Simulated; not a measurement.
The calculation used an electronic-structure code, DFT PBE, scalar-relativistic, plane waves, PAW. Settings: cutoff 420 eV, Γ-centred meshes spaced at most about 0.3 Å⁻¹, and about 0.25 Å⁻¹ or finer for metals (2π included), Gaussian smearing. No spin polarisation.

Each guess is relaxed in cell and atoms at zero pressure, on a coarse mesh first where it starts far from rest and then on a converged one. The steps can't lower the symmetry of the start, but it can rise. Energies are static (0 K, no zero-point motion).

Two unrelaxed guesses for La₃Si₂F:

Guess 1.

```xyz
6
Lattice="4.4858 0.0000 0.0000 -2.2429 3.8848 0.0000 0.0000 0.0000 7.6068" Properties=species:S:1:pos:R:3 pbc="T T T"
La    0.0000    2.5899    1.1068
La    2.2429    1.2949    6.5000
La    0.0000    0.0000    0.0000
Si    0.0000    2.5899    6.0898
Si    2.2429    1.2949    1.5170
F     0.0000    0.0000    3.8034
```

Guess 2.

```xyz
6
Lattice="5.9145 0.0000 0.0000 -2.9572 5.1221 0.0000 0.0000 0.0000 4.5708" Properties=species:S:1:pos:R:3 pbc="T T T"
La    2.9572    0.0000    2.2854
La    1.4786    2.5610    2.2854
La   -1.4786    2.5610    2.2854
Si    0.0000    3.4147    0.0000
Si    2.9573    1.7073    0.0000
F     0.0000    0.0000    0.0000
```

Question: Where do they end, and which end is lower?

Answer: Guess 1 ends lower, by 0.51 eV/atom. Guess 1: P-3m1 at 22.1 Å³/atom → P-3m1 at 24.5 Å³/atom; Guess 2: P6/mmm at 23.1 Å³/atom → P6/mmm at 35.9 Å³/atom. Counting La or Si atoms around F (for each partner element, those within 1.25 times its shortest distance or 1.15 times the sum of covalent radii, where it is the nearest in units of that sum or under 1.3; the shortest distance is added where it exceeds 1.18 times the sum of covalent radii), the end of guess 1 has F 8 and the end of guess 2 has F 12 from 4.4 Å. End of guess 1. Conventional cell: a = 5.250 Å, c = 6.145 Å. La on a site of symmetry 3m is surrounded by 5 Si at 3.04–3.15 Å, 3 F at 3.22 Å and 6 La at 3.62–3.74 Å; Si is surrounded by 8 La at 3.04–3.23 Å, 3 F at 3.60 Å and 3 Si at 3.77 Å; F is surrounded by 8 La at 3.07–3.22 Å and 6 Si at 3.60 Å; 1 more site not described. End of guess 2. Conventional cell: a = 7.918 Å, c = 3.972 Å. La is surrounded by 4 Si at 3.03 Å, 6 La at 3.96–3.97 Å and 4 F at 4.43 Å; Si is surrounded by 6 La at 3.03 Å; around F lie 2 F at 3.97 Å and 12 La at 4.43 Å (long against the sum of covalent radii).

Ends held by symmetry can be saddle points. Neither end is the lowest form computed: that has space group P-3m1 (No. 164) and lies 179 meV/atom below the better end. Some types were kept out of the candidates beforehand, so the set may lack a known form.
